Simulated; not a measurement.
**BiTeBr (Janus 2H monolayer) from LDA to hybrids**

All numbers come from an electronic-structure code. Note: simulated data, non-magnetic, for a generated structure that need not be the stable one.

The cell is a free-standing Janus 2H monolayer of BiTeBr; cell and atoms were relaxed with r2SCAN. In-plane lattice: a = 4.201 Å, b = 4.201 Å, γ = 120.0°; thickness between the outer nuclei 3.84 Å. Around Bi lie 3 Te at 3.04 Å and 3 Br at 3.14 Å; around Te lie 3 Bi at 3.04 Å; around Br lie 3 Bi at 3.14 Å.

```
CELL_PARAMETERS angstrom
4.20054 0.00000 0.00000
-2.10027 3.63777 0.00000
0.00000 0.00000 31.02867
ATOMIC_POSITIONS crystal
Bi 0.33333 0.66667 0.29179
Te 0.66667 0.33333 0.35102
Br 0.66667 0.33333 0.22735
```
The sheet repeats along a and b alone.

Relaxed lattice by functional, symmetry kept:
```tsv
functional	k mesh	a (Å)	thickness (Å)
PBE	12×12×1	4.227	3.85
r2SCAN	6×6×1	4.201	3.84
PBEsol	6×6×1	4.136	3.83
LDA	6×6×1	4.087	3.82
```

On this one geometry the levels give:
```tsv
level	k mesh	gap (eV)	kind	edges	least direct gap (eV)	rough cost
LDA	12×12×1	1.77	indirect	Γ → K	2.15	40 core-seconds
PBE	12×12×1	1.85	indirect	Γ → K	2.28	50 core-seconds
PBE+SOC	12×12×1	0.85	direct	Γ	0.85	4 core-minutes
r2SCAN	12×12×1	2.09	indirect	Γ → K	2.50	80 core-seconds
r2SCANh	6×6×1	2.54	indirect	Γ → K	2.94	24 core-minutes
HSE06	6×6×1	2.42	indirect	Γ → K	2.84	15 core-minutes
PBE0	6×6×1	3.08	indirect	Γ → K	3.48	17 core-minutes
LC-ωPBE	6×6×1 alone	6.52	indirect	Γ → K	6.88	16 core-minutes
```
PBE: smearing of 0.02 eV; the others have fixed occupations.
Wave cutoffs: 420 eV, 500 eV (r2SCAN, r2SCANh).
A mesh marked alone had no extra points solved.
Costs come from shared machines and give only the order; PBE's includes the band path. The runs had 4 threads of Arm Neoverse V2, on a shared host.

The HSE06 gap is indirect, 2.42 eV (Γ to K), below the direct gap of 2.84 eV at Γ–M (0.33 of the way from Γ). Spin-orbit coupling changes the PBE gap by -1.000 eV, to 0.85 eV, and turns it direct.

r2SCAN covers 42 % of the step from PBE to HSE06, while HSE06 needs about 12 times r2SCAN's rough cost (on a coarser mesh). Spin-orbit coupling moves the least or the direct gap by up to 1.44 eV, so it has to be included where a tenth of an eV counts. The levels disagree on the kind of gap: direct with PBE+SOC; indirect with LDA, PBE, r2SCAN, r2SCANh, HSE06, PBE0, LC-ωPBE.

Only the levels marked +SOC include spin-orbit coupling.

For some runs the program warns that the potential is rough where the density is thin, which bears on empty states near the vacuum.
